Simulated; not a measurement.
Molecular dynamics on a 2×2×1 supercell (16 atoms) of LiBr (wurtzite), relaxed with r2SCAN. Forces come from PBE in a PAW code: a Langevin thermostat at fixed volume, 800 K, steps of 1 fs. Computed, non-magnetic; the trajectory is short and the cell small, so nothing here is a converged average. The structure comes from a prototype and may be hypothetical.

```yaml
crystal:
  lattice:
    - [8.3154959047, 1.0e-10, 0.0]
    - [-4.1577479524, 7.2014306985, 0.0]
    - [0.0, 0.0, 6.6866728807]
  atoms:
    - { symbol: Li, position: [0.1666666667, 0.3333333333, -0.0022693052] }
    - { symbol: Li, position: [0.3333333333, 0.1666666667, 0.4977306948] }
    - { symbol: Br, position: [0.1666666667, 0.3333333333, 0.3772693052] }
    - { symbol: Br, position: [0.3333333333, 0.1666666667, 0.8772693052] }
    - { symbol: Li, position: [0.1666666667, 0.8333333333, -0.0022693052] }
    - { symbol: Li, position: [0.3333333333, 0.6666666667, 0.4977306948] }
    - { symbol: Br, position: [0.1666666667, 0.8333333333, 0.3772693052] }
    - { symbol: Br, position: [0.3333333333, 0.6666666667, 0.8772693052] }
    - { symbol: Li, position: [0.6666666667, 0.3333333333, -0.0022693052] }
    - { symbol: Li, position: [0.8333333333, 0.1666666667, 0.4977306948] }
    - { symbol: Br, position: [0.6666666667, 0.3333333333, 0.3772693052] }
    - { symbol: Br, position: [0.8333333333, 0.1666666667, 0.8772693052] }
    - { symbol: Li, position: [0.6666666667, 0.8333333333, -0.0022693052] }
    - { symbol: Li, position: [0.8333333333, 0.6666666667, 0.4977306948] }
    - { symbol: Br, position: [0.6666666667, 0.8333333333, 0.3772693052] }
    - { symbol: Br, position: [0.8333333333, 0.6666666667, 0.8772693052] }
kpoints:
  mp_grid: { grid: [3, 3, 2] }
hamiltonian:
  xc: pbe
scf:
  occupations: { method: fermi_dirac, width: 0.069 }
md:
  ensemble: nvt_langevin
  temperature: 800
  timestep: 1.0
  n_steps: 40
  initial_velocities: maxwell_boltzmann
  seed: 5825
```

Command: `dft run input.yaml --threads 4 --pin off --max-ram 3686MiB --backend cpu --events-out ev --progress --plain --runs-dir out`.

Q: It ran on 4 threads of Arm Neoverse V2 (shared host). About how long did it take, and how much host memory at the peak?

A: About 2 min, with a peak of 0.89 GiB.

| step | t (fs) | T (K) | free energy F from step 0 (meV/atom) | kinetic energy (meV/atom) | largest force (eV/Å) |
| --- | --- | --- | --- | --- | --- |
| 0 | 0 | 750 | 0.0 | 96.9 | 0.00 |
| 1 | 1 | 755 | 0.2 | 97.6 | 0.05 |
| 2 | 2 | 728 | 0.6 | 94.1 | 0.10 |
| 3 | 3 | 714 | 1.4 | 92.3 | 0.15 |
| 4 | 4 | 716 | 2.4 | 92.6 | 0.20 |
| 5 | 5 | 733 | 3.7 | 94.8 | 0.26 |
| 6 | 6 | 690 | 5.2 | 89.2 | 0.33 |
| 7 | 7 | 658 | 7.0 | 85.1 | 0.40 |
| 8 | 8 | 646 | 9.0 | 83.5 | 0.47 |
| 9 | 9 | 636 | 11.3 | 82.2 | 0.54 |
| 10 | 10 | 602 | 13.7 | 77.8 | 0.62 |
| 11 | 11 | 551 | 16.3 | 71.3 | 0.69 |
| 12 | 12 | 548 | 18.9 | 70.8 | 0.77 |
| 13 | 13 | 519 | 21.6 | 67.0 | 0.84 |
| 14 | 14 | 469 | 24.2 | 60.7 | 0.91 |
| 15 | 15 | 458 | 26.7 | 59.2 | 0.96 |
| 16 | 16 | 448 | 29.2 | 57.9 | 1.01 |
| 17 | 17 | 445 | 31.5 | 57.5 | 1.05 |
| 18 | 18 | 427 | 33.5 | 55.2 | 1.08 |
| 19 | 19 | 423 | 35.3 | 54.7 | 1.10 |
| 20 | 20 | 420 | 36.8 | 54.3 | 1.11 |
| 21 | 21 | 405 | 38.1 | 52.3 | 1.11 |
| 22 | 22 | 396 | 39.4 | 51.2 | 1.10 |
| 23 | 23 | 414 | 40.5 | 53.5 | 1.11 |
| 24 | 24 | 403 | 41.2 | 52.1 | 1.11 |
| 25 | 25 | 370 | 41.7 | 47.8 | 1.10 |
| 26 | 26 | 396 | 42.1 | 51.2 | 1.07 |
| 27 | 27 | 426 | 42.3 | 55.0 | 1.02 |
| 28 | 28 | 447 | 42.3 | 57.8 | 0.98 |
| 29 | 29 | 465 | 42.4 | 60.1 | 0.93 |
| 30 | 30 | 441 | 42.4 | 57.0 | 0.89 |
| 31 | 31 | 451 | 42.4 | 58.3 | 0.92 |
| 32 | 32 | 432 | 42.5 | 55.9 | 0.94 |
| 33 | 33 | 423 | 42.4 | 54.6 | 0.96 |
| 34 | 34 | 418 | 42.3 | 54.0 | 0.97 |
| 35 | 35 | 479 | 42.2 | 61.9 | 0.96 |
| 36 | 36 | 463 | 41.9 | 59.8 | 0.94 |
| 37 | 37 | 510 | 41.7 | 66.0 | 0.92 |
| 38 | 38 | 508 | 41.6 | 65.6 | 0.88 |
| 39 | 39 | 508 | 41.6 | 65.7 | 0.84 |
| 40 | 40 | 495 | 41.5 | 64.0 | 0.80 |

The temperature starts at 750 K, is lowest at step 25 (370 K, 25 fs) and ends at 495 K. The thermostat hasn't had time to restore it. The atoms start on their lattice sites with kinetic energy alone, so much of it first passes into potential energy. By the last step the atoms have moved 0.26 Å in the root mean square, the drift of the whole cell taken out, 0.56 Å at most.

Positions (Å) and forces (eV/Å) at step 40:
```
Li   0.036   2.659  -0.007    -0.076  -0.254   0.057
Li   1.807   1.263   3.426     0.544  -0.322   0.076
Br   0.007   2.375   2.483    -0.579   0.195   0.075
Br   1.942   1.170   5.967    -0.174  -0.071  -0.252
Li  -2.503   5.887   0.019     0.584   0.384   0.077
Li   0.044   4.630   3.505     0.111   0.279  -0.347
Br  -2.038   6.003   2.424     0.487   0.257   0.203
Br  -0.122   4.969   5.915    -0.209  -0.066  -0.055
Li   4.080   2.190  -0.215    -0.173   0.408   0.280
Li   5.944   1.113   3.486     0.342  -0.173  -0.067
Br   4.094   2.303   2.462    -0.174  -0.086   0.021
Br   6.193   1.247   6.051     0.377  -0.042  -0.387
Li   1.849   6.086   0.054     0.391  -0.086   0.145
Li   4.568   4.615   3.088    -0.712  -0.053   0.350
Br   2.213   5.941   2.558    -0.170  -0.032   0.095
Br   4.099   4.709   5.788    -0.567  -0.336  -0.270
```
